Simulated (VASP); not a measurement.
# YP (rocksalt): one PBE with spin–orbit coupling single-point calculation in two programs

```
CELL_PARAMETERS angstrom
0.00000 2.84194 2.84194
2.84194 0.00000 2.84194
2.84194 2.84194 0.00000
ATOMIC_POSITIONS crystal
Y 0.00000 0.00000 0.00000
P 0.50000 0.50000 0.50000
```

Datasets and cutoffs are each program's own. VASP's cell holds 16 valence electrons and the unnamed code's 16.

Cutoffs: 520 eV in VASP, 420 eV in the unnamed code. k meshes: 8×8×8 and 8×8×8.

```tsv
	VASP	unnamed code
gap between bands v and c	-0.82 eV (bands overlap: a metal)	-0.82 eV (bands overlap: a metal)
least direct gap	0.23 eV	0.23 eV
```

Band v is the last that the valence electrons fill when counted band by band, and c is the next. Levels in eV from the top of v, the unnamed code:

```tsv
point	v−2	v	c	c+2
Γ	0.00	0.00	1.09	1.09
X	-1.16	-1.05	-0.82	2.89
W	-2.67	-2.64	2.49	2.52
K	-2.88	-1.82	1.04	3.97
L	-2.41	-2.40	3.54	3.74
```

VASP:

```tsv
point	v−2	v	c	c+2
Γ	0.00	0.00	1.09	1.09
X	-1.15	-1.05	-0.82	2.89
W	-2.67	-2.64	2.49	2.51
K	-2.88	-1.82	1.03	3.97
L	-2.41	-2.40	3.55	3.73
```

Cost: the VASP run behind this (2 atoms in its input) took 96 s on one MPI rank of Intel Xeon Platinum 8488C. Command: `mpirun -np 1 vasp_ncl`. The host was shared, so the time is rough.
